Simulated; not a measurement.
Cd₂Ge: from a trial structure to a relaxed crystal

Level of theory: DFT PBE, scalar-relativistic, plane waves, PAW. Cutoff 420 eV, Γ-centred k mesh, Gaussian smearing, no spin polarisation in the final step.

Cd₂Ge was placed on the cadmium chloride structure type (R-3m, No. 166), with Ge in place of Cd, Cd in place of Cl, at a guessed volume.

```
Cd Ge
1.0
     1.86360    1.07595    5.62856
    -1.86360    1.07595    5.62856
     0.00000   -2.15190    5.62856
Cd Ge
2 1
Direct
  0.75000 0.75000 0.75000
  0.25000 0.25000 0.25000
  0.00000 0.00000 0.00000
```

Cell and atoms relax at zero pressure; the relaxation can't lower the symmetry of the start. After a coarse first stage the cell is made exact in the group found at 0.06 Å.

Formation energies are uncorrected and refer to the elements' standard structures at the same level.

Which crystal results?

It keeps R-3m (No. 166), but not the shape of the type it started on. Conventional cell: a = 3.049 Å, c = 24.323 Å. Cd is coordinated by 6 Cd at 3.05 Å, 3 Ge at 3.19 Å and 3 Cd at 3.29 Å; Ge has 6 Ge at 3.05 Å and 6 Cd at 3.19 Å.

```
Cd Ge
1.0
     1.52446    0.88015    8.10771
    -1.52446    0.88015    8.10771
     0.00000   -1.76030    8.10771
Cd Ge
2 1
Direct
  0.77610 0.77610 0.77610
  0.22390 0.22390 0.22390
  0.00000 0.00000 0.00000
```

What are its volume, energy, density and gap?

The volume per atom is 21.76 Å³ and the density is 7.57 g/cm³. The energy over the elements is 0.13 eV/atom and the gap on the 15×15×15 mesh is 0 eV (a metal).

The final run used a 15×15×15 mesh on its 3-atom cell and 0.10 eV smearing. The k mesh leaves about 4 meV/atom of noise in metals. A structure relaxed within its symmetry needn't be a true minimum.

Timing: 5 timed runs behind this (inputs of 2 to 3 atoms) took 1.4 s to 16 min of wall time each (median 11 s), on one thread (processor not recorded). Of these: PBE single point, 3.7 s; PBE cell relaxation (2 runs), 51 s to 16 min each. Launch command of the longest: `dft run input.yaml --threads 1 --pin off --max-ram 2560MiB --backend cpu --events-out ev --progress --plain --runs-dir out`. This isn't a like-for-like benchmark. The program was a development build.
